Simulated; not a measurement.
**A free-standing layer: Ca2O (1H layer)**

A guessed layer is relaxed in its plane on PAW files, symmetry kept. The start:

```xyz
3
Lattice="3.1460 0.0000 0.0000 -1.5730 2.7245 0.0000 0.0000 0.0000 22.0000" Properties=species:S:1:pos:R:3 pbc="T T T"
O     0.0000    0.0000   11.0000
Ca    0.0000    1.8163   12.5488
Ca    0.0000    1.8163    9.4512
```

Computed with an electronic-structure code; functional r²SCAN, scalar-relativistic. Settings: a Γ-centred 12×12×1 k mesh, Fermi–Dirac smearing of 0.05 eV, no spin polarisation. Methods: LAPW: all electrons, basis error target 1 meV/atom; PAW: frozen-core files, cutoff 500 eV.

The relaxation takes a 15×15×1 mesh and no images along the normal. Single points take 16 Å of vacuum and a dipole correction. Whether the layer is stable against distortions or other structures wasn't tested.

The PAW files were made under PBE.

Task: What geometry does it relax to?

Result: a = 3.446 Å, 2.972 Å between the outer atoms, shortest distance 2.483 Å. LAPW, relaxing on from there, ends at a = 3.446 Å. The cell:
```
CELL_PARAMETERS angstrom
3.44646 0.00000 0.00000
-1.72323 2.98472 0.00000
0.00000 0.00000 18.97180
ATOMIC_POSITIONS crystal
O 0.00000 0.00000 0.50000
Ca 0.33333 0.66667 0.57832
Ca 0.33333 0.66667 0.42168
```

Task: What are its gap and its levels against the vacuum?

Result: LAPW: no gap, work function 3.97 eV. PAW: no gap, work function 3.97 eV.

Task: How does its energy compare with the elements (Ca fcc, O O2 gas)?

Result: It lies at -1.446 eV/atom by LAPW and -1.447 eV/atom by PAW.

Task: Both vectors of the plane are scaled by 1.06, heights and fractions held. What does LAPW give?

Result: The energy rises by 67.6 meV/atom, the mean stress in the plane is -4.7 N/m (positive in compression), and the sheet is: no gap, work function 3.90 eV. Read as harmonic, ΔE/(A·ε²) = C11 + C12 ≈ 88 N/m with the atoms clamped, a rough figure, since a strain of this size isn't harmonic.

Task: Both vectors of the plane are scaled by 0.97, heights and fractions held. What does LAPW give?

Result: The energy rises by 21.0 meV/atom, the mean stress in the plane is 3.4 N/m (positive in compression), and the sheet is: no gap, work function 3.99 eV. Read as harmonic, ΔE/(A·ε²) = C11 + C12 ≈ 110 N/m with the atoms clamped, a rough figure, since a strain of this size isn't harmonic.

Task: A field of 0.3 V/Å is applied along the normal, atoms held. What follows?

Result: LAPW finds an induced dipole of 0.1335 e·Å a cell (PAW 0.1337), that is 7.83 Å for 4πα over the area, against 2.97 Å between the outer atoms; the gap is zero (PAW zero).

Timing: 10 timed runs behind this (inputs of 3 atoms) took 30 s to 4 min of wall time each (median 67 s), on 2 threads of Intel Xeon at 2.5 GHz (Skylake/Cascade Lake). Launch command: `dft run input.yaml --threads 2 --pin off --max-ram 4096MiB --backend cpu --events-out ev --progress --plain --runs-dir out`. The hosts were shared, and the program was a development build.
